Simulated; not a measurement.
## Structures of Nb3Cd: which is lowest?

Plane-wave DFT with scalar-relativistic PAW potentials, cutoff 420 eV, Γ-centred meshes chosen by cell and gap, Gaussian smearing with energies taken to zero width. Every cell was relaxed (cell and atoms) in a run of its own, within the symmetry of its start. Functional: PBE.

Relaxed structures (starts from databases or built by putting these elements on another compound's sites):
A. P6_3/mmc, 8 atoms in the computed cell, a = 5.993 Å, c = 4.831 Å; sites (symmetry × multiplicity) Nb mm2 × 6, Cd -6m2 × 2; start: built
B. P6_3/mmc, 8 atoms in the computed cell, a = 4.682 Å, c = 8.284 Å; sites (symmetry × multiplicity) Nb -6m2 × 2 + 3m. × 4, Cd -6m2 × 2; start: built
C. Pm-3n, 8 atoms in the computed cell, a = 5.300 Å; sites (symmetry × multiplicity) Nb -4m.2 × 6, Cd m-3. × 2; start: built

Question: Rank them by energy. Could pressure change the order?

Answer:
| structure | group | E − E(lowest) (meV/atom) | V (Å³/atom) | gap on mesh (eV) |
| --- | --- | --- | --- | --- |
| C | Pm-3n | 0.0 | 18.61 | 0.00 |
| A | P6_3/mmc | 43 | 18.78 | 0.00 |
| B | P6_3/mmc | 351 | 19.66 | 0.00 |

C is lowest, 43 meV/atom under A. The lowest is also the densest of these, so pressure wouldn't bring one of the others in at first order. Other structures may lie lower than all of these, and vibrations aren't counted.

Run times: 3 timed runs behind this (PBE cell relaxation; inputs of 8 atoms) took 92 s to 4.3 min of wall time each, on one thread of Arm Neoverse V1. Launch command: `dft run input.yaml --threads 1 --pin off --max-ram 2560MiB --backend cpu --events-out ev --progress --plain --runs-dir out`. The hosts were shared, and the program was a development build.
